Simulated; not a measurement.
# GdPd (CrB type): zero-pressure volume and bulk modulus with RPBE

An exercise on one series of results from a longer session: the logs are not shown, and one member is left open.

Method: DFT RPBE with U = 6 eV on Gd 4f, scalar-relativistic, plane waves, PAW.

10 further runs of the same task are left out: 8 that didn't finish, 2 set aside as unsound or not needed.

### The system as given

The structure is orthorhombic, space group Cmcm (No. 63). The conventional cell has a = 3.724 Å, b = 10.592 Å, c = 4.545 Å, α = 90.00°, β = 90.00°, γ = 90.00°. Gd (site symmetry m2m) is surrounded by 7 Pd at 2.92 to 3.02 Å. Pd (site symmetry m2m) has 2 Pd at 2.91 Å and 7 Gd at 2.92 to 3.02 Å as nearest neighbours.

Coordinates:

```
Gd Pd
1.0
     1.86180   -5.29602    0.00000
     1.86180    5.29602    0.00000
     0.00000    0.00000    4.54504
Gd Pd
2 2
Direct
  0.86128 0.13872 0.25000
  0.13872 0.86128 0.75000
  0.58576 0.41424 0.25000
  0.41424 0.58576 0.75000
```

An earlier run on this cell at PBE+U (U_eff = 6 eV on Gd 4f) gave 3.60 GPa at 22.407 Å³/atom (8×8×8 mesh), metallic, moments in the atoms' spheres Gd 7.11 μB. The cell is compressed at this level.

Set-up of the first run:

The input, input.yaml:

```yaml
crystal:
  lattice:
    - [1.8617996188, -5.29601564, 0.0]
    - [1.8617996188, 5.29601564, 0.0]
    - [0.0, 0.0, 4.5450360093]
  atoms:
    - { symbol: Gd, position: [0.8612808344, 0.1387191656, 0.25], spin: 7.82 }
    - { symbol: Gd, position: [0.1387191656, 0.8612808344, 0.75], spin: 7.82 }
    - { symbol: Pd, position: [0.5857625399, 0.4142374601, 0.25] }
    - { symbol: Pd, position: [0.4142374601, 0.5857625399, 0.75] }
basis:
  ecutwfc: 420
  ecutrho_ratio: 4
kpoints:
  mp_grid: { grid: [8, 8, 8] }
hamiltonian:
  xc: rpbe
  hubbard: { sites: [{ species: Gd, l: f, u_eff: 6.0 }] }
scf:
  occupations: { method: gaussian, width: 0.05 }
  lower_state_search: "off"
output:
  forces: true
  stress: true
  eigenvalues: true
  populations: true
magnetization:
  spin_polarized: true
relax:
  f_tol: 0.02
  max_steps: 40
  cell: { stress_tol: 0.2, fix: [volume] }
checkpoint:
  read: start.run
  write: ck
  compress: false
  write_wavefunctions: false
  write_every: 100000
```

start.run holds the state of a PBE+U run on this cell.

Launch:

```
$ dft run input.yaml --threads 4 --pin off --max-ram 6144MiB --backend cpu --events-out ev --progress --plain --runs-dir out
```

Steps of the session up to this table: At the given cell; Stepping to 23.349 Å³/atom; Stepping to 24.146 Å³/atom; Stepping to 24.163 Å³/atom; Volume × 0.98 of the new zero; Volume × 1.02 of the new zero; Volume × 0.96 of the new zero; Volume × 1.04 of the new zero.

One table of the session follows, with a row left open; its other results are not shown here.

It belongs to the step «Energy and pressure against volume». 

```
volume (Å³/atom)  energy (meV/atom)  pressure (GPa)
          23.196               9.19            3.16
          23.679                  ?               ?
          24.163               0.00            0.00
          24.646               2.07           -1.37
          25.129               8.10           -2.61
```

Estimate the missing values for volume (Å³/atom) = 23.679.

Worked estimate for «energy (meV/atom)». A straight line through the neighbours (23.196, 9.19) and (24.163, 0.00) gives 9.19 + (0.00 − 9.19) × (23.679 − 23.196) / (24.163 − 23.196) = 4.60; a parabola fitted to 3 rows on both sides gives 2.38.

**Answer.** energy (meV/atom): 2.23; pressure (GPa): 1.51. In «energy (meV/atom)» the line misses by +2.37 and the parabola by +0.15.

Limits of these values: Warnings in the runs' records: filled band counts differ across k points.

Wall times with 4 atoms in the input, where recorded: RPBE+U fixed-volume relaxation (8 runs), 28 to 50 s each; PBE+U fixed-volume relaxation, 84 s. They ran on 4 threads of Intel Xeon 6975P-C (Granite Rapids). Each time covers all that its run computed. The hosts were shared, and the program was a development build.
